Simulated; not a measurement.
This run works on a generated trial structure, not on a known crystal.

Input and command of a plane-wave DFT calculation:

```yaml
crystal:
  lattice:
    - [3.43150238, 1.98117882, 9.02898742]
    - [-3.43150238, 1.98117882, 9.02898742]
    - [0.0, -3.96235764, 9.02898742]
  atoms:
    - { symbol: Tl, position: [0.5, 0.5, 0.0] }
    - { symbol: Tl, position: [0.0, 0.5, 0.5] }
    - { symbol: Tl, position: [0.5, 0.0, 0.5] }
    - { symbol: Tl, position: [0.0, 0.0, 0.0] }
    - { symbol: Te, position: [0.0, 0.0, 0.5] }
    - { symbol: Te, position: [0.5, 0.0, 0.0] }
    - { symbol: Te, position: [0.0, 0.5, 0.0] }
    - { symbol: Te, position: [0.5, 0.5, 0.5] }
    - { symbol: S, position: [0.12583129, 0.12583129, 0.12583129] }
    - { symbol: S, position: [0.87416871, 0.87416871, 0.87416871] }
basis:
  ecutwfc: 420
kpoints:
  mp_grid: { grid: [2, 2, 2] }
hamiltonian:
  xc: pbe
scf:
  occupations: { method: gaussian, width: 0.15 }
  lower_state_search: "off"
output:
  forces: true
  stress: true
  eigenvalues: true
relax:
  adjacent_minimum: "off"
  f_tol: 0.08
  max_steps: 16
  cell: { stress_tol: 0.8 }
```

```bash
dft run input.yaml --threads 1 --pin off --max-ram 2560MiB --backend cpu --events-out ev --progress --plain --runs-dir out
```

Processor: Arm Neoverse V1, 1 thread, on a host shared with other jobs.

Question: How long does it run, and how much memory does it take?

Answer: About 61 s, peak memory 0.62 GiB. It solves 77 bands at 4 k points (after reduction by symmetry) with about 7213 plane waves (on the last cell), in 61 SCF iterations over 8 ionic steps.
